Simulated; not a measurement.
**LaAu: relaxation**

The command:

```bash
dft run input.yaml --threads 2 --pin off --max-ram 3584MiB --backend cpu --events-out ev --progress --plain --runs-dir out
```

The input file (plane waves):

```yaml
crystal:
  lattice:
    - [0.0, 2.853429, 2.853429]
    - [2.853429, 0.0, 2.853429]
    - [2.853429, 2.853429, 0.0]
  atoms:
    - { symbol: Au, position: [0.5, 0.5, 0.5] }
    - { symbol: La, position: [0.0, 0.0, 0.0] }
  symmetry: { tolerance: 0.0003 }
kpoints:
  mp_grid: { grid: [10, 10, 10], shift: [0, 0, 0] }
magnetization:
  spin_polarized: false
scf:
  occupations: { method: fermi_dirac }
  lower_state_search: "off"
hamiltonian:
  pseudopotentials: { kind: paw }
  xc: pbe
basis:
  ecutwfc: 420
  fft_grid_basis: typed
relax:
  max_steps: 60
  cell: { p_target: 0.0 }
output:
  forces: true
  stress: true
  eigenvalues: true
  bader: true
  populations: true
  elf: true
  write_potential: true
  volumetric_format: npy
  dos:
    e_range: [-12, 8]
    de: 0.05
    projected: { site_lists: { Au: [Au], La: [La] } }
checkpoint:
  read: saved_state
```

Origin of the cell: a known structure type with other elements, at an estimated volume, so it need not be a known compound.

The smearing width isn't typed, so it takes its default of 0.1 eV.

The saved state is a converged single point of the same cell.

Steps («new basis» is an SCF on plane waves selected anew at the same cell):

```
step  ΔF (meV/atom)  max force component (eV/Å)  P (GPa)  volume (Å³)  SCF iterations   step was
   1            0.0                       0.000    27.46        46.47               5   accepted
   2         -390.8                       0.000     9.68        53.60               7   accepted
   3         -480.3                       0.000     2.63        58.47               7   accepted
   4         -489.3                       0.000    -0.53        61.44               6   accepted
   5         -489.8                       0.000     0.01        60.89               5   accepted
   6         -493.7                       0.000     0.30        60.89               8  new basis
   7         -493.8                       0.000     0.03        61.18               5   accepted
   8         -493.8                       0.000     0.03        61.18               5  new basis
```

Step 1, with forces in eV/Å:

```xyz
2
Lattice="0.000 2.853 2.853 2.853 0.000 2.853 2.853 2.853 0.000" Properties=species:S:1:pos:R:3:forces:R:3 pbc="T T T" step=1
Au    2.853    2.853    2.853    0.000    0.000    0.000
La    0.000    0.000    0.000    0.000    0.000    0.000
```

Step 2, with forces in eV/Å:

```xyz
2
Lattice="0.000 2.993 2.993 2.993 0.000 2.993 2.993 2.993 0.000" Properties=species:S:1:pos:R:3:forces:R:3 pbc="T T T" step=2
Au    2.993    2.993    2.993    0.000    0.000    0.000
La    0.000    0.000    0.000    0.000    0.000    0.000
```

Step 3, with forces in eV/Å:

```xyz
2
Lattice="0.000 3.081 3.081 3.081 0.000 3.081 3.081 3.081 0.000" Properties=species:S:1:pos:R:3:forces:R:3 pbc="T T T" step=3
Au    3.081    3.081    3.081    0.000    0.000    0.000
La    0.000    0.000    0.000    0.000    0.000    0.000
```

Step 4, with forces in eV/Å:

```xyz
2
Lattice="0.000 3.132 3.132 3.132 0.000 3.132 3.132 3.132 0.000" Properties=species:S:1:pos:R:3:forces:R:3 pbc="T T T" step=4
Au    3.132    3.132    3.132    0.000    0.000    0.000
La    0.000    0.000    0.000    0.000    0.000    0.000
```

Step 6, with forces in eV/Å:

```xyz
2
Lattice="0.000 3.123 3.123 3.123 0.000 3.123 3.123 3.123 0.000" Properties=species:S:1:pos:R:3:forces:R:3 pbc="T T T" step=6
Au    3.123    3.123    3.123    0.000    0.000    0.000
La    0.000    0.000    0.000    0.000    0.000    0.000
```

Step 8, with forces in eV/Å:

```xyz
2
Lattice="0.000 3.128 3.128 3.128 0.000 3.128 3.128 3.128 0.000" Properties=species:S:1:pos:R:3:forces:R:3 pbc="T T T" step=8
Au    3.128    3.128    3.128    0.000    0.000    0.000
La    0.000    0.000    0.000    0.000    0.000    0.000
```

| Property | Result |
| --- | --- |
| Free energy lowered by | 493.8 meV/atom |
| Volume change | 31.68 % |
| Final pressure | 0.03 GPa |
| Relaxation steps listed | 8 |
| Formation energy (elements under the same functional, gases as molecules, uncorrected) | -0.706 eV/atom |

Caveats: no spin-orbit coupling, though heavy elements are present; the relaxation held the start's symmetry, so the end may be a saddle point.

It ran for 19 s on 2 threads of Arm Neoverse V1, with other jobs on the host, peak memory 0.4 GiB, from a saved density.
